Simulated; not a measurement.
# Structures of Li2V: which is lowest?

Plane-wave DFT with scalar-relativistic PAW potentials, cutoff 420 eV, Γ-centred meshes chosen by cell and gap, Gaussian smearing with energies taken to zero width. Every cell was relaxed (cell and atoms) in a run of its own, within the symmetry of its start. Functional: PBE.

Relaxed structures (starts from databases or built by putting these elements on another compound's sites):
A. I4/mmm, 3 atoms in the computed cell, a = 2.458 Å, c = 14.811 Å; sites (symmetry × multiplicity) Li 4mm × 4, V 4/mmm × 2; start: built
B. P6/mmm, 3 atoms in the computed cell, a = 4.681 Å, c = 2.321 Å; sites (symmetry × multiplicity) Li -6m2 × 2, V 6/mmm × 1; start: built

Question: Rank them by energy. Could pressure change the order?

Answer:
| structure | group | E − E(lowest) (meV/atom) | V (Å³/atom) | gap on mesh (eV) |
| --- | --- | --- | --- | --- |
| A | I4/mmm | 0.0 | 14.92 | 0.00 |
| B | P6/mmm | 174 | 14.68 | 0.00 |

A is lowest, 174 meV/atom under B. The two lowest differ in volume by under 3 %, too little for a first-order estimate of what pressure does to that pair (other pairs aren't weighed here); with rigid cells even 3 % in favour of the higher one would need about 62 GPa. Other structures may lie lower than all of these, and vibrations aren't counted.

Time and hardware: of two timed runs behind this (PBE cell relaxation; inputs of 3 atoms), the shorter took 20 s of wall time and the longer 4.1 min, on one thread of Arm Neoverse V2. Launch command: `dft run input.yaml --threads 1 --pin off --max-ram 2560MiB --backend cpu --events-out ev --progress --plain --runs-dir out`. The hosts were shared, and the program was a development build.
